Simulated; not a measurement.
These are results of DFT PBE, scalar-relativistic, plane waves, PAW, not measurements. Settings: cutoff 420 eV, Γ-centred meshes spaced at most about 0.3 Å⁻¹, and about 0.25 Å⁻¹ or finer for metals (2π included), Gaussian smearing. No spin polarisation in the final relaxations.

These are static total energies at zero pressure.

Compare these two cells of Se, each relaxed at this level.

A. Space group I4_1/amd (No. 141), tetragonal, a = 5.438 Å, c = 8.406 Å. Se is surrounded by 6 Se at 2.72–2.85 Å.

B. Space group Fmmm (No. 69), orthorhombic, a = 5.630 Å, b = 5.630 Å, c = 9.288 Å. Se on a site of symmetry mmm is surrounded by 4 Se at 2.72 Å; around Se on a site of symmetry 2/m lie 6 Se at 2.72–2.82 Å.

Question: Which is lower in energy, and by how much?

Answer: B is lower, by 34 meV/atom. A has space group I4_1/amd (No. 141), 31.1 Å³/atom and no gap on its mesh; B has space group Fmmm (No. 69), 24.5 Å³/atom and no gap. Counting all near atoms (those within 1.25 times the shortest such distance or 1.15 times the sum of covalent radii; a slash parts the counts of unlike sites), A has Se 6 and B has Se 4/6. The denser one is the lower, and pressure would at first widen the difference. Both come from invented guesses. A third cell relaxed alike, in P4/mmm, lies 27 meV/atom below the lower of the two. The part of the Crystallography Open Database at hand lists Se in space groups No. 14, 148, 152, 154, 166 and others; no cell shown has one of them.

A magnetic state wasn't ruled out in cells without spin, among them I4_1/amd, Fmmm. Cells relaxed within their symmetry can be saddle points.

Cost: 3 of the runs behind this (PBE cell relaxation; inputs of 3 to 6 atoms) took 1.8 to 4.4 min of wall time each, on one thread of Arm Neoverse V1 or Arm Neoverse V2. Launch command: `dft run input.yaml --threads 1 --pin off --max-ram 2560MiB --backend cpu --events-out ev --progress --plain --runs-dir out`. The hosts were shared with other jobs. The program was a development build.
